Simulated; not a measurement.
Free-standing sheet of BiBH$_{2}$ (a trial structure of the chair type), relaxed with PBE+D3(BJ):

```
B Bi H
1.0
     3.89775    0.00000    0.00000
    -1.94888    3.37555    0.00000
     0.00000    0.00000   32.00000
B Bi H
1 1 2
Direct
  0.33333 0.66667 0.50986
  0.66667 0.33333 0.48937
  0.33333 0.66667 0.54752
  0.66667 0.33333 0.43325
```

Theory: DFT PBE+D3(BJ), scalar-relativistic, plane waves, PAW. Cutoff 420 eV; k points 9×9×1 on the computed 4-atom cell (Γ-centred); Gaussian smearing, width 0.02 eV; no spin polarisation. The sheet is isolated along c (Coulomb cut-off).

* Band gap on the sampled k points: 1.40 eV
* Least direct gap: 1.40 eV (the gap is direct)
* Ionisation potential from the Kohn-Sham band edge: 4.65 eV (top face), 4.73 eV (bottom face)
* Electron affinity from the Kohn-Sham band edge: 3.25 eV (top face), 3.33 eV (bottom face)

Q: What does r2SCAN give at the same atoms (9×9×1 mesh, 500 eV)?

A: Band gap on the sampled k points 1.55 eV; least direct gap 1.55 eV (the gap is direct); ionisation potential from the Kohn-Sham band edge 4.73 eV (top face), 4.83 eV (bottom face); electron affinity from the Kohn-Sham band edge 3.18 eV (top face), 3.27 eV (bottom face).

Spin-orbit coupling is left out, which matters for the bands of heavy elements.

Wall times with 4 atoms in the input: r2SCAN single point, 41 s; PBE+D3(BJ) single point, 92 s. They ran on one thread (processor not recorded). The times give a sense of scale, and aren't a controlled comparison. The program was a development build.
